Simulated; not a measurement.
## A series in volume per atom on InAs

Density functional stress and forces at fixed atoms, pressure and stress positive in compression, spin-unpolarised plane waves. The results are calculated, by an electronic-structure code.

Cell of the first row (space group P6_3mc, No. 186):
```
CELL_PARAMETERS angstrom
4.09650 0.00000 0.00000
-2.04820 3.54760 0.00000
0.00000 0.00000 6.72520
ATOMIC_POSITIONS crystal
In 0.33333 0.66667 0.00055
In 0.66667 0.33333 0.50055
As 0.33333 0.66667 0.37445
As 0.66667 0.33333 0.87445
```

Settings of every row: periodic directions 3; functional PBE; spin orbit no; potentials PAW; wave cutoff 420 eV; k mesh 12x12x4; smearing width 0.02 eV.

Limits: the cell comes from a prototype or a list of computed structures and needn't be the stable phase.

Limits of some rows: metal, k mesh may be coarse (row 5, 6, 7, 8, 9, 10, 11).

| row | volume per atom (Å³) | pressure (GPa) |
| --- | --- | --- |
| 1 | 24.434 | 14.54 |
| 2 | 25.214 | 11.29 |
| 3 | 26.01 | 8.45 |
| 4 | 26.823 | 5.99 |
| 5 | 27.235 | 4.89 |
| 6 | 28.073 | 2.89 |
| 7 | 28.499 | 1.99 |
| 8 | 29.362 | 0.39 |
| 9 | 30.243 | -0.99 |
| 10 | 31.141 | -2.18 |
| 11 | 32.057 | ? |

Question: what pressure should row 11 give?

Worked fit of pressure. Take u = (V_r/V)^(2/3) − 1 with V_r = 27.654 Å³ an atom, which is twice the finite (Eulerian) strain; such expansions in the strain, on which the Birch-Murnaghan equation of state is built, carry the rest volume and the bulk modulus. The shown rows have u = 0.08603, 0.06352, 0.04171, 0.02055, 0.01023, -0.00998, -0.01987, -0.03917, -0.05792, -0.07612. Least squares give pressure = 3.846 + 98.56 × u + 275.7 × u² + 274 × u³ GPa; a parabola predicts inner rows, each left out in turn, worse (root mean square 0.031 against 0.0051 GPa). The rows lie off it by 0.00, 0.00, -0.01, 0.00, 0.01, 0.00, 0.00, 0.00, 0.00, 0.00. The pressure vanishes at u = -0.0443, or V = 29.6 Å³ an atom, and there the bulk modulus with atoms relaxed is B = −V dP/dV = (2/3)(1 + u) dP/du = 48.3 GPa. The withheld row has u = -0.0938, so the fit gives 3.846 + 98.56 × (-0.0938) + 275.7 × (-0.0938)² + 274 × (-0.0938)³ = -3.20 GPa.

The calculation gave -3.18 GPa. The fit lies 0.02 GPa (0.11 % of the column's range) below it; its largest miss of a shown row is 0.01 GPa. This row lies beyond the range of the fit.

Cost: 11 timed runs behind this (PBE single point; inputs of 4 atoms) needed 4 to 38 s of wall time each (median 8.6 s), on 2 to 4 threads of various AMD EPYC and Intel Xeon processors (where recorded). Launch command of the longest: `dft run input.yaml --threads 2 --pin off --max-ram 2211MiB --backend cpu --events-out ev --progress --plain --runs-dir out`. Some hosts were shared, and the program was a development build.
